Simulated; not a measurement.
Level of theory: DFT, PBE, scalar-relativistic, no spin polarisation; plane waves to 420 eV with PAW datasets, 10×10×10 k-mesh, Gaussian smearing of 0.05 eV; PAW files: the program's generated set soft_2.

The calculation on XTe, where X is one element, gave:

```
Space group                                           : F-43m (No. 216)
Conventional cell                                     : a = 6.725 Å, b = 6.725 Å, c = 6.725 Å, α = 90.00°, β = 90.00°, γ = 90.00°
Volume                                                : 38.02 Å³/atom
Band gap                                              : zero (metallic)
Density of states at the Fermi level                  : 0.65 states/(eV·atom)
Bader charges                                         : X 1.46; Te -1.46 e
f electrons (orthogonalised atomic orbitals)          : X 14.00
Formation energy from the elements (0 K, uncorrected) : -0.68 eV/atom
Bulk modulus (Birch–Murnaghan)                        : 41 GPa
```

Sites: X on 4a, Te on 4d.

Q: Which element is X?
A. Ta
B. Lu
C. Yb
D. Hf

A: B. X is Lu, so the compound is LuTe.

The start was a prototype's sites filled with these elements. The Crystallography Open Database lists the compound in space group Fm-3m (rock salt), so this is a trial structure.

No spin–orbit coupling, a notable omission for heavy elements. The cell is a metal with an odd number of electrons, and spin polarisation wasn't tried.

Timing: 8 of the runs behind this (PBE single point; inputs of 2 atoms) took 6 to 34 s of wall time each (median 6.4 s), on 2 threads of Arm Neoverse V2. Launch command: `dft run input.yaml --threads 2 --pin off --max-ram 2662MiB --backend cpu --events-out ev --progress --plain --runs-dir out`. The hosts were shared, so the times are rough. The program was a development build.
